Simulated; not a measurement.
## BPt: convergence with k mesh

BPt:

```
B Pt
1.0
    -1.61132    1.61132    2.25163
     1.61132   -1.61132    2.25163
     1.61132    1.61132   -2.25163
B Pt
1 1
Direct
  0.50394 0.49589 0.99227
  0.00462 0.01609 0.00711
```

The cell was built by a generator and needn't be a form met in nature.

The cell isn't the ideal one: atoms moved at random, drawn with an rms of 0.05 Å.

- Program: an electronic-structure code
- Task: convergence study
- Functional: PBE
- Potentials or basis: JTH PAW
- Cutoff: 750 eV (not typed: the program's choice for these potentials)
- k mesh: 3 × 3 × 4
- Occupations: gaussian, width 0.05 eV
- Spin: no spin polarisation

These are the settings of the first run; the series varies k mesh, with any setting tied to it.

Hardware: 2 threads of Arm Neoverse V2 (shared host).

```tsv
k mesh	energy less the tightest run, at zero smearing (meV/atom)	pressure (GPa)	largest force (eV/Å)	SCF cycles	CPU time (s)	peak memory (GiB)
3 × 3 × 4	18.25	-1.86	0.245	7	1.8	0.26
4 × 4 × 4	14.99	0.30	0.309	7	2.1	0.28
5 × 5 × 6	3.57	-0.14	0.118	8	4.6	0.32
6 × 6 × 7	1.93	-0.28	0.171	7	7.4	0.36
7 × 7 × 8	3.78	0.08	0.129	7	11	0.41
9 × 9 × 10	1.63	-0.07	0.182	7	23	0.54
11 × 11 × 13	1.20	-0.20	0.165	7	46	0.8
14 × 14 × 16	0.52	-0.01	0.137	7	85	1.3
16 × 16 × 19	0.00	-0.10	0.148	7	130	1.9
```

Against the tightest run, the energy stays within 1 meV/atom from 14 × 14 × 16 on; the pressure stays within 0.1 GPa from 14 × 14 × 16 on. Not settled before the last step: the largest force (to 0.005 eV/Å). Meshes of other sizes hit other points, so gaps and Fermi surfaces needn't settle smoothly. The tightest run that finished is the yardstick and may itself not be fully converged.

Spin-orbit coupling is left out, which matters for the levels of Pt.
